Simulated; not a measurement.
Level of theory: DFT PBE, scalar-relativistic, plane waves, PAW. All cells share a 420 eV cutoff and Γ-centred k meshes spaced at most about 0.3 Å⁻¹ (about 0.25 or finer for metals, 2π included). No spin polarisation.

Each guess is relaxed in cell and atoms at zero pressure, on a coarse mesh first where it starts far from rest and then on a converged one. The steps can't lower the symmetry of the start, but it can rise. Energies are static (0 K, no zero-point motion).

Two unrelaxed guesses for Al2B3Sb5:

Guess 1.

```
Al B Sb
1.0
    -1.93484    1.93484   13.68139
     1.93484   -1.93484   13.68139
     1.93484    1.93484  -13.68139
Al B Sb
2 3 5
Direct
  0.85000 0.35000 0.50000
  0.65000 0.15000 0.50000
  0.25000 0.75000 0.50000
  0.45000 0.95000 0.50000
  0.05000 0.55000 0.50000
  0.70000 0.70000 0.00000
  0.30000 0.30000 0.00000
  0.90000 0.90000 0.00000
  0.50000 0.50000 0.00000
  0.10000 0.10000 0.00000
```

Guess 2.

```
Al B Sb
1.0
    -1.93484    1.93484   13.68139
     1.93484   -1.93484   13.68139
     1.93484    1.93484  -13.68139
Al B Sb
2 3 5
Direct
  0.55000 0.05000 0.50000
  0.95000 0.45000 0.50000
  0.15000 0.65000 0.50000
  0.35000 0.85000 0.50000
  0.75000 0.25000 0.50000
  0.80000 0.80000 0.00000
  0.20000 0.20000 0.00000
  0.60000 0.60000 0.00000
  0.00000 0.00000 0.00000
  0.40000 0.40000 0.00000
```

Question: Do they relax into the same structure? If not, which is lower?

Answer: No. Guess 2 ends lower, by 22 meV/atom. Guess 1: I-4m2 at 20.5 Å³/atom → I-4m2 at 22.7 Å³/atom; Guess 2: I-4m2 at 20.5 Å³/atom → I-4m2 at 22.6 Å³/atom. Counting Sb atoms around Al and B (those within 1.25 times the shortest such distance or 1.15 times the sum of covalent radii, 1.27 where that leaves under three), the end of guess 1 and the end of guess 2 both have Al 4, B 4. End of guess 1. Conventional cell: a = 3.959 Å, c = 29.005 Å. Around Al lie 4 Sb at 2.62 Å; around B on a site of symmetry -4m2 lie 4 Sb at 2.36 Å; Sb on a site of symmetry 2mm is surrounded by 2 B at 2.36 Å and 2 Al at 2.62 Å; 3 more sites not described. End of guess 2. Conventional cell: a = 3.960 Å, c = 28.886 Å. Al has 4 Sb at 2.61–2.62 Å; B on a site of symmetry 2mm is surrounded by 4 Sb at 2.35–2.36 Å; Sb on a site of symmetry -4m2 is surrounded by 4 Al at 2.61 Å; 3 more sites not described.

Ends held by symmetry can be saddle points. Even the lowest of the cells shown lies +0.29 eV/atom against the elements. The k mesh leaves some 4 meV/atom of noise in the energy of each metallic cell. These runs have no spin–orbit coupling, which can matter for Sb. Some candidate types were left out of the draw beforehand, so a known form may be missing.
